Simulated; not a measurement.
**Phases of GaP at 120 GPa**

Structure types of GaP are relaxed in primitive cells with their symmetry kept at 120 GPa, on PAW files; LAPW relaxes the small cells further and takes the PAW cell for the others (marked *). The enthalpy is E + pV at zero temperature, without zero-point motion. Only the types listed were tried, and differences under about 5 meV/atom are mesh noise. The real phase may be another.

Computed with an electronic-structure code; functional PBE, scalar-relativistic. Settings: Fermi–Dirac smearing of 0.1 eV, no spin polarisation. Methods: LAPW: all electrons, basis error target 0.5 meV/atom; PAW: frozen-core files, cutoff 420 eV.

k meshes: rocksalt 16×16×16, CsCl 16×16×16, zincblende 14×14×14, wurtzite 11×11×6, NiAs 13×13×7.

**Question.** Which type is lowest in enthalpy, and by how much?

**Answer.** CsCl, 23 meV/atom below distorted wurtzite. The whole table:

```
start type                     ends as          a, b, c (Å)  V (Å³/atom)  H − H(lowest), LAPW (meV/atom)  same, PAW
  rocksalt             rocksalt, Fm-3m  4.405, 4.405, 4.405        10.68                           215.2      218.0
      CsCl                 CsCl, Pm-3m  2.714, 2.714, 2.714         9.99                             0.0        0.0
zincblende           zincblende, F-43m  4.634, 4.634, 4.634        12.44                          1551.6     1560.9
 wurtzite*  distorted wurtzite, P6_3mc  2.329, 2.329, 8.489         9.97                            23.5       23.3
     NiAs*    distorted NiAs, P6_3/mmc  2.871, 2.871, 5.895        10.52                           267.4      269.3
```

**Question.** Would distorted wurtzite gain on CsCl at higher pressure?

**Answer.** Yes: dH/dp = V, and its volume is smaller by 0.03 Å³/atom. Held constant, that would close the gap after about 150 GPa more, a rough figure, since the volume difference changes with pressure.

Cost: 10 timed runs behind this (inputs of 2 to 4 atoms) took 4.2 to 75 s of wall time each (median 19 s), on one thread of AMD EPYC 9R45 (Zen 5). Launch command: `dft run input.yaml --threads 1 --pin off --max-ram 3584MiB --backend cpu --events-out ev --progress --plain --runs-dir out`. The hosts were shared with other jobs. The program was a development build.
